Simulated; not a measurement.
## What strain does to CsBr (rocksalt)

CsBr built on the rocksalt prototype, relaxed with r2SCAN in a PAW code. The symmetry is Fm-3m (No. 225, cubic); a = 7.314 Å in the conventional setting, 48.91 Å³ an atom. Cs is surrounded by 6 Br at 3.66 Å; Br is surrounded by 6 Cs at 3.66 Å.

The axes x, y and z are those of this cell:
```
Cs Br
1.0
     0.00000    3.65696    3.65696
     3.65696    0.00000    3.65696
     3.65696    3.65696    0.00000
Cs Br
1 1
Direct
  0.00000 0.00000 0.00000
  0.50000 0.50000 0.50000
```

Unstrained: PBE gives a direct gap of 4.349 eV at Γ. The r2SCAN gap is direct at Γ: 4.908 eV. HSE06 gives a direct gap of 5.468 eV at Γ. Meshes: PBE 6×6×6, r2SCAN 6×6×6, HSE06 4×4×4. Strains are changes of length per length. After each strain the atoms were relaxed again with r2SCAN within the symmetry that the strain leaves, so tilts or polar shifts that break it weren't tested; points keep the names that they have in the unstrained zone. The cell comes from a prototype generator: it can be a known phase or a hypothetical one. Spin polarisation is off.

Changes of the least gap in eV (an overlap counts as a negative gap):
```
                                                      strain  volume change (%)  space group     PBE  r2SCAN   HSE06  G0W0@PBE (mesh)  energy rise, r2SCAN (meV/atom)
                            isotropic +1.0 % on every length               +3.0        Fm-3m  -0.074  -0.074  -0.080            -0.05                             1.5
epitaxial +4.0 % in the xy plane, free normal strain -0.94 %               +7.1       I4/mmm  -0.216  -0.221  -0.231            -0.17                            12.7
                                     uniaxial +1.5 % along z               +1.5       I4/mmm  -0.045  -0.046  -0.049            -0.04                             0.9
                            isotropic +2.5 % on every length               +7.7        Fm-3m  -0.180  -0.180  -0.194            -0.13                             9.1
epitaxial -4.0 % in the xy plane, free normal strain +0.98 %               -6.9       I4/mmm  +0.127  +0.121  +0.134                –                            19.3
```
Unstrained, G0W0@PBE with 408 empty bands, a screening cutoff of 150 eV and a 4×4×4 mesh gives 6.75 eV on its mesh; the band count follows the volume. The G0W0 figures hold for the stated bands, cutoff and mesh and aren't extrapolated.

Isotropic +1.0 % on every length. HSE06: the gap goes from 5.468 to 5.388 eV (-0.080 eV). Stress change with r2SCAN, compression positive: xx -0.34, yy -0.34, zz -0.34 GPa. For HSE06, dE_g/d ln V = -2.7 eV over this step.

Epitaxial +4.0 % in the xy plane, free normal strain -0.94 %. HSE06: the gap goes from 5.468 to 5.237 eV (-0.231 eV); with r2SCAN the top three valence levels at Γ, degenerate before, become 1+2 from the top over 67 meV. Stress change with r2SCAN, compression positive: xx -0.94, yy -0.94, zz +0.01 GPa.

Uniaxial +1.5 % along z, other directions held. HSE06: the gap goes from 5.468 to 5.419 eV (-0.049 eV); with r2SCAN the top three valence levels at Γ, degenerate before, become 2+1 from the top over 23 meV. Stress change with r2SCAN, compression positive: xx -0.05, yy -0.05, zz -0.39 GPa.

Isotropic +2.5 % on every length. HSE06: the gap goes from 5.468 to 5.274 eV (-0.194 eV). Stress change with r2SCAN, compression positive: xx -0.74, yy -0.74, zz -0.74 GPa. For HSE06, dE_g/d ln V = -2.6 eV over this step.

Epitaxial -4.0 % in the xy plane, free normal strain +0.98 %. HSE06: the gap goes from 5.468 to 5.602 eV (+0.134 eV); it turns from direct (Γ) to indirect (X → Γ); least and direct gap lie within 0.04 eV, so its kind isn't settled; with r2SCAN the top three valence levels at Γ, degenerate before, become 2+1 from the top over 107 meV. Stress change with r2SCAN, compression positive: xx +1.77, yy +1.77, zz 0.00 GPa.

Spin-orbit coupling is left out.

The meshes of the hybrids are coarse, so their gaps aren't converged to the digits shown.

The splittings at Γ are without spin-orbit coupling, which regroups them where it is of like size or larger.

Time and hardware: 23 timed runs behind this (inputs of 2 atoms) needed 2.9 s to 10 min of wall time each (median 18 s), on 2 threads (processor not recorded). Of these: PBE single point (6 runs), 2.9 to 8.5 s each; r2SCAN single point (6 runs), 6.6 to 18 s each; HSE06 single point (6 runs), 97 s to 4.7 min each. Launch command: `dft run input.yaml --threads 2 --pin off --max-ram 2211MiB --backend cpu --events-out ev --progress --plain --runs-dir out`. This isn't a like-for-like benchmark. The program was a development build.
